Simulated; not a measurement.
## Ta2NbN3: from a guess to a relaxed structure

Level of theory: DFT PBE, scalar-relativistic, plane waves, PAW. Cutoff 420 eV, Gaussian smearing, Γ-centred meshes. Cell and atoms relax first on a coarse mesh, the cell is then made exact in the group found at 0.06 to 0.08 Å, and last on a converged mesh; the steps can't lower the symmetry of their start. No spin polarisation.

The guess for Ta2NbN3 was proposed by analogy with related compounds (P-62m, No. 189). Its size is a guess.

```yaml
crystal:
  lattice:
    - [5.22000, 0.00000, 0.00000]
    - [-2.61000, 4.52065, 0.00000]
    - [0.00000, 0.00000, 2.93000]
  atoms:
    - { symbol: Ta, position: [0.33333, 0.66667, 0.50000] }
    - { symbol: Ta, position: [0.66667, 0.33333, 0.50000] }
    - { symbol: Nb, position: [0.00000, 0.00000, 0.00000] }
    - { symbol: N, position: [0.39200, 0.00000, 0.00000] }
    - { symbol: N, position: [0.00000, 0.39200, 0.00000] }
    - { symbol: N, position: [0.60800, 0.60800, 0.00000] }
```

Formation energies are uncorrected and refer to the elements' standard structures at the same level (N₂ as a molecule).

Question: Which structure results?

Answer: The symmetry stays P-62m (No. 189). The volume per atom stays near 11.5 Å³. The shortest distance goes from 2.05 Å (Nb–N) to 2.06 Å (Nb–N). Conventional cell: a = 5.228 Å, c = 2.919 Å. Ta has 6 N at 2.17 Å, 5 Ta at 2.92–3.02 Å and 6 Nb at 3.35 Å; Nb has 3 N at 2.06 Å, 2 Nb at 2.92 Å, 3 N at 3.16 Å and 12 Ta at 3.35 Å; N is surrounded by 1 Nb at 2.06 Å and 4 Ta at 2.17 Å.

```cif
data_structure
_symmetry_space_group_name_H-M 'P-62m'
_symmetry_Int_Tables_number 189
_cell_length_a 5.2280
_cell_length_b 5.2280
_cell_length_c 2.9187
_cell_angle_alpha 90.000
_cell_angle_beta 90.000
_cell_angle_gamma 120.000
_cell_volume 69.09
loop_
_atom_site_label
_atom_site_type_symbol
_atom_site_symmetry_multiplicity
_atom_site_Wyckoff_symbol
_atom_site_fract_x
_atom_site_fract_y
_atom_site_fract_z
_atom_site_occupancy
Ta1 Ta 2 d 0.33333 0.66667 0.50000 1
Nb1 Nb 1 a 0.00000 0.00000 0.00000 1
N1 N 3 f 0.39464 0.00000 0.00000 1
```

Question: How does it come out in energy, and is it a metal?

Answer: The formation energy is −1.16 eV/atom and the gap on the 6×6×10 mesh of the 6-atom cell is 0 eV (a metal).

Whether it is stable depends on the other phases of the system, which aren't compared here.

The last run used Gaussian smearing of 0.10 eV. Spin–orbit coupling, which can matter for Ta, is left out. A later test with randomly moved atoms came back to the same energy, though modes that don't fit the test's cell weren't probed.

Wall times with 6 atoms in the input, where recorded: PBE single point (2 runs), 15 s each; PBE cell relaxation (2 runs), 9.9 to 35 s each. They ran on one thread of Intel Xeon Platinum 8488C (Sapphire Rapids). Launch command: `dft run input.yaml --threads 1 --pin off --max-ram 2560MiB --backend cpu --events-out ev --progress --plain --runs-dir out`. Each time covers all that its run computed. The hosts were shared, and the program was a development build.
